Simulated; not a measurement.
## Property card for LiZr4N3

Level of theory: DFT PBE, scalar-relativistic, plane waves, PAW.

Settings: cutoff 420 eV, Γ-centred mesh 12×12×12 on the computed 8-atom cell, Gaussian smearing of 0.10 eV; no spin polarisation.

The structure is relaxed at this level of theory with its symmetry kept, and needn't be the ground state of this composition.

```cif
data_structure
_symmetry_space_group_name_H-M 'R-3m:H'
_symmetry_Int_Tables_number 166
_cell_length_a 3.2501
_cell_length_b 3.2501
_cell_length_c 38.9897
_cell_angle_alpha 90.000
_cell_angle_beta 90.000
_cell_angle_gamma 120.000
_cell_volume 356.67
loop_
_atom_site_label
_atom_site_type_symbol
_atom_site_symmetry_multiplicity
_atom_site_Wyckoff_symbol
_atom_site_fract_x
_atom_site_fract_y
_atom_site_fract_z
_atom_site_occupancy
Li1 Li 3 a 0.00000 0.00000 0.00000 1
Zr1 Zr 6 c 0.66667 0.33333 0.73292 1
Zr2 Zr 6 c 0.33333 0.66667 0.79834 1
N1 N 6 c 0.00000 0.00000 0.76537 1
N2 N 3 b 0.66667 0.33333 0.83333 1
```

* Space group: R-3m (No. 166)
* Volume per atom: 14.86 Å³
* Formation energy from the elements' standard states (uncorrected): -1.243 eV/atom
* Kohn–Sham band gap: none (metal)
* Density of states at the Fermi level: 1.3 states/eV per cell
* Orbital (Löwdin) character within 0.5 eV of the Fermi level: Zr 4d 76 %, unprojected 6 %
* Bulk modulus: 85 GPa
* Its pressure derivative: 2.9
* Bader charge by site (e): Li (1 in the cell) 0.81, Zr (2 in the cell) 0.54, Zr (2 in the cell) 1.89, N (2 in the cell) -1.91, N (1 in the cell) -1.86

The cell was found from a proposed guess, not taken from experiment. Löwdin shares on free-atom orbitals overweight diffuse shells.

Wall times with 8 atoms in the input, where recorded: PBE cell relaxation (2 runs), 25 s to 2.7 min each; PBE single point, 2.2 min. They ran on one thread of Intel Xeon 6975P-C (Granite Rapids). Launch command: `dft run input.yaml --threads 1 --pin off --max-ram 2560MiB --backend cpu --events-out ev --progress --plain --runs-dir out`. The times give a sense of scale, and aren't a controlled comparison. The hosts were shared, and the program was a development build.
